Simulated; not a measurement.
Computed with DFT PBE, scalar-relativistic, plane waves, PAW. Settings: cutoff 420 eV, Γ-centred meshes spaced at most about 0.3 Å⁻¹, and about 0.25 Å⁻¹ or finer for metals (2π included), Gaussian smearing. No spin polarisation.

Each guess is relaxed in cell and atoms at zero pressure, on a coarse mesh first where it starts far from rest and then on a converged one. The steps can't lower the symmetry of the start, but it can rise. Energies are static (0 K, no zero-point motion).

Two unrelaxed guesses for Al₂BP₃:

Guess 1.

```yaml
crystal:
  lattice:
    - [2.56767, 1.48245, 4.35503]
    - [-2.56767, 1.48245, 4.35503]
    - [0.00000, -2.96489, 4.35503]
  atoms:
    - { symbol: Al, position: [0.12462, 0.12462, 0.12462] }
    - { symbol: Al, position: [0.87538, 0.87538, 0.87538] }
    - { symbol: B, position: [0.50000, 0.50000, 0.50000] }
    - { symbol: P, position: [0.00000, 0.50000, 0.50000] }
    - { symbol: P, position: [0.50000, 0.00000, 0.50000] }
    - { symbol: P, position: [0.50000, 0.50000, 0.00000] }
```

Guess 2.

```yaml
crystal:
  lattice:
    - [4.33124, 0.00000, 0.00000]
    - [-2.16562, 3.75096, 0.00000]
    - [0.00000, 0.00000, 6.82745]
  atoms:
    - { symbol: Al, position: [0.66667, 0.33333, 0.24834] }
    - { symbol: Al, position: [0.33333, 0.66667, 0.75166] }
    - { symbol: B, position: [0.00000, 0.00000, 0.00000] }
    - { symbol: P, position: [0.00000, 0.00000, 0.50000] }
    - { symbol: P, position: [0.66667, 0.33333, 0.64932] }
    - { symbol: P, position: [0.33333, 0.66667, 0.35068] }
```

Problem. Which guess leads to the lower structure, and by how much?

Solution. Guess 2 ends lower, by 0.37 eV/atom. Guess 1: R-3m at 16.6 Å³/atom → R-3m at 15.1 Å³/atom; Guess 2: P-3m1 at 18.5 Å³/atom → P-3m1 at 14.1 Å³/atom. The shortest distance is 2.26 Å (B–P) in the end of guess 1 and 2.22 Å (Al–B) in the end of guess 2. The end of guess 2 holds P–P nets (shortest 2.39 Å); in the end of guess 1 the shortest P–P distance is 2.99 Å. End of guess 1. Conventional cell: a = 5.974 Å, c = 8.771 Å. Al is surrounded by 3 P at 2.42 Å and 1 Al at 2.46 Å; B is surrounded by 6 P at 2.26 Å; P has 2 B at 2.26 Å and 2 Al at 2.42 Å. End of guess 2. Conventional cell: a = 3.410 Å, c = 8.397 Å. Al has 3 B at 2.22 Å and 3 P at 2.68 Å; B is surrounded by 6 Al at 2.22 Å; P on a site of symmetry -3m has 6 P at 2.39 Å; 1 more site not described.

Ends held by symmetry can be saddle points. Neither end is the lowest form computed: that has Al and B ordered on zinc blende sites, space group I-4m2 (No. 119) and lies 0.46 eV/atom below the better end. Even the lowest of the cells shown lies +0.12 eV/atom against the elements. Some structure types and database cells were kept out of the candidates from the start, so a known form may be missing.
